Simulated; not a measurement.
Space group P-3 (No. 147). a = 3.883 Å, b = 3.883 Å, c = 14.252 Å, α = 90.00°, β = 90.00°, γ = 120.00°
| atom | site | symmetry | x | y | z |
| --- | --- | --- | --- | --- | --- |
| Be | 6g | 1 | 0.0045 | 0.3390 | 0.1901 |
| Be | 2d | 3.. | 0.3333 | 0.6667 | 0.3230 |
| Be | 6g | 1 | 0.3337 | 0.0005 | 0.9371 |
| Te | 2c | 3.. | 0.0000 | 0.0000 | 0.6099 |

Equation of state of this Be₇Te structure (not necessarily the ground state), with shape and atoms relaxed at each volume where symmetry leaves them free. It has no gap at any of these volumes. Level of theory: DFT PBE, scalar-relativistic, plane waves, PAW.

Cutoff 420 eV; k points 12×12×4 on the computed 16-atom cell (Γ-centred); Gaussian smearing, width 0.10 eV; no spin polarisation.

```tsv
V (Å³/atom)	E − E(largest V) (meV/atom)	P (GPa)
10.233	29.76	13.14
10.582	5.72	9.04
10.930	-10.04	5.53
11.279	-18.71	2.52
11.628	-21.32	-0.01
11.977	-18.84	-2.13
12.326	-12.35	-3.73
12.791	0.00	-3.65
```

Fit a third-order Birch–Murnaghan equation, E = E0 + (9V0B0/16)·[(x − 1)³B0' + (x − 1)²(6 − 4x)] with x = (V0/V)^(2/3), to E(V).

V0 = 11.63 Å³/atom, B0 = 73 GPa, B0' = 5.9.

Spin-orbit coupling is left out, which matters for the bands of heavy elements.

The slope of the tabulated pressures gives B = 78 GPa at V0, so the fit is only rough here.

The cell was found from a proposed guess, not taken from experiment.

Cost: of two of the runs behind this (PBE cell relaxation; inputs of 16 atoms), the shorter needed 34 s of wall time and the longer 2.7 min, on one thread of Intel Xeon at 2.7 GHz. Launch command: `dft run input.yaml --threads 1 --pin off --max-ram 2560MiB --backend cpu --events-out ev --progress --plain --runs-dir out`. The hosts were shared with other jobs. The program was a development build.
